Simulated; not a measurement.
NaGdSe₂ (NaFeO2-type structure)

Method: PBE+U (U_eff = 6 eV on Gd 4f), scalar-relativistic; collinear spin; PAW, 420 eV, Γ-centred 6×6×6 mesh, 0.05 eV Gaussian smearing; PAW files: the program's generated set soft_2.

```
CELL_PARAMETERS angstrom
2.09664 1.21049 7.00648
-2.09664 1.21049 7.00648
0.00000 -2.42099 7.00648
ATOMIC_POSITIONS crystal
Na 0.50000 0.50000 0.50000
Gd 0.00000 0.00000 0.00000
Se 0.25614 0.25614 0.25614
Se 0.74386 0.74386 0.74386
```

The structure was built from a prototype; whether the compound forms in it isn't claimed.

Magnetic state: ferromagnetic, site spin moments Gd 7.01 μB.

The cell has space group R-3m (read at 0.01 Å). In it the stress is 0.03, 0.03, 0.02, 0.00, 0.00, 0.00 GPa and the largest force component 0.009 eV/Å. Each change below starts from this cell, without further relaxation. Stress is in GPa, positive in compression, in the order xx, yy, zz, yz, xz, xy; energies are counted from the cell above.

Problem. One atom was moved along a Cartesian axis, and these forces appeared. Which atom, and about how far?
```tsv
atom	Fx (eV/Å)	Fy	Fz
Na1	-0.210	0.000	0.000
Gd2	0.010	0.000	0.000
Se3	0.100	0.024	0.023
Se4	0.100	-0.024	-0.023
```

Solution. Atom 1 (Na) is moved by 0.20 Å along x; the energy changes by 20.7 meV per cell.

Problem. What stress follows from an engineering strain of -1 % in xx, atoms carried along?

Solution. 1.01, 0.33, 0.37, 0.11, 0.00, 0.00 GPa; the energy changes by 3.4 meV per cell. The gap on the mesh goes from 1.58 eV to 1.52 eV.
```
atom  Fx (eV/Å)      Fy      Fz
 Na1      0.000   0.000   0.000
 Gd2      0.000   0.000   0.000
 Se3      0.000  -0.021  -0.057
 Se4      0.000   0.021   0.057
```
The change of the stress over the strain gives a clamped-atom stiffness of about 98 GPa for this component, a secant value that lies under the elastic constant in tension and over it in compression, by several per cent for each per cent of strain.
In a harmonic crystal the energy would rise by V(½Cε² − σ₀ε), with σ₀ the stress of the unstrained cell, = 3.5 meV, which matches.

For elements this heavy, spin–orbit coupling would shift levels and gaps; it isn't included here. The run wasn't fully tested for a lower electronic state. Site moments are of spin, integrated over atomic spheres.

Cost: 3 timed runs behind this (inputs of 4 atoms) needed 25 to 50 s of wall time each, on 2 threads of Arm Neoverse V2. Launch command: `dft run input.yaml --threads 2 --pin off --max-ram 2662MiB --backend cpu --events-out ev --progress --plain --runs-dir out`. The hosts were shared with other jobs. The program was a development build.
